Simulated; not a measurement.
Start of a relaxation of Li₄SiN₂:

```
Li Si N
1.0
     1.80000    1.03923    6.86667
    -1.80000    1.03923    6.86667
     0.00000   -2.07846    6.86667
Li Si N
4 1 2
Direct
  0.24800 0.24800 0.24800
  0.41800 0.41800 0.41800
  0.75200 0.75200 0.75200
  0.58200 0.58200 0.58200
  0.00000 0.00000 0.00000
  0.08500 0.08500 0.08500
  0.91500 0.91500 0.91500
```

Method: DFT PBE, scalar-relativistic, plane waves, PAW. Cutoff 420 eV, Gaussian smearing, Γ-centred meshes. Cell and atoms relax first on a coarse mesh, the cell is then made exact in the group found at 0.06 to 0.08 Å, and last on a converged mesh; the steps can't lower the symmetry of their start. No spin polarisation.

A guess keeps its type if space group and coordination stay and the shape of the cell changes little (axis ratios within about 15 %, angles within 6°); the volume may change.

Task: Does it keep its structure type, or change into something else?

Result: It doesn't keep its type. The symmetry stays R-3m (No. 166). The volume per atom shrinks by 10.1 %, from 11.0 to 9.9 Å³. The shortest distance goes from 1.75 Å (Si–N) to 1.74 Å (Si–N). The ratio c/a of the conventional cell changes by a factor of 0.90. Counting neighbours within 15 % of an atom's shortest distance, the start has Li 6, N 1, Si 2 and the end Li 6/7, N 1, Si 2. In detail, at the end around Li on its first site lie 1 N at 2.02 Å, 3 N at 2.19 Å, 3 Li at 2.31 Å and 3 Li at 2.47 Å; around Si lie 2 N at 1.74 Å and 6 Li at 2.51 Å; N is surrounded by 1 Si at 1.74 Å and 7 Li at 2.02–2.19 Å; 1 more site not described.

```cif
data_structure
_symmetry_space_group_name_H-M 'R-3m:H'
_symmetry_Int_Tables_number 166
_cell_length_a 3.5984
_cell_length_b 3.5984
_cell_length_c 18.5305
_cell_angle_alpha 90.000
_cell_angle_beta 90.000
_cell_angle_gamma 120.000
_cell_volume 207.80
loop_
_atom_site_label
_atom_site_type_symbol
_atom_site_symmetry_multiplicity
_atom_site_Wyckoff_symbol
_atom_site_fract_x
_atom_site_fract_y
_atom_site_fract_z
_atom_site_occupancy
Li1 Li 6 c 0.33333 0.66667 0.86946 1
Li2 Li 6 c 0.66667 0.33333 0.74273 1
Si1 Si 3 a 0.00000 0.00000 0.00000 1
N1 N 6 c 0.33333 0.66667 0.76060 1
```

The last run used a 12×12×12 mesh for its 7-atom cell and Gaussian smearing of 0.02 eV. A later test with randomly moved atoms led to a structure 132 meV/atom lower, so this end is a saddle point or a shallow minimum. Another cell of the same search, in Cm, lies 132 meV/atom lower, so this cell isn't the stable form at this level.

In counts of neighbours, a slash parts the counts of unlike sites.

Time and hardware: 3 of the runs behind this (PBE cell relaxation; inputs of 7 atoms) took 13 to 31 s of wall time each, on one thread of Intel Xeon 6975P-C (Granite Rapids). Launch command: `dft run input.yaml --threads 1 --pin off --max-ram 2560MiB --backend cpu --events-out ev --progress --plain --runs-dir out`. The hosts were shared, so the times are rough. The program was a development build.
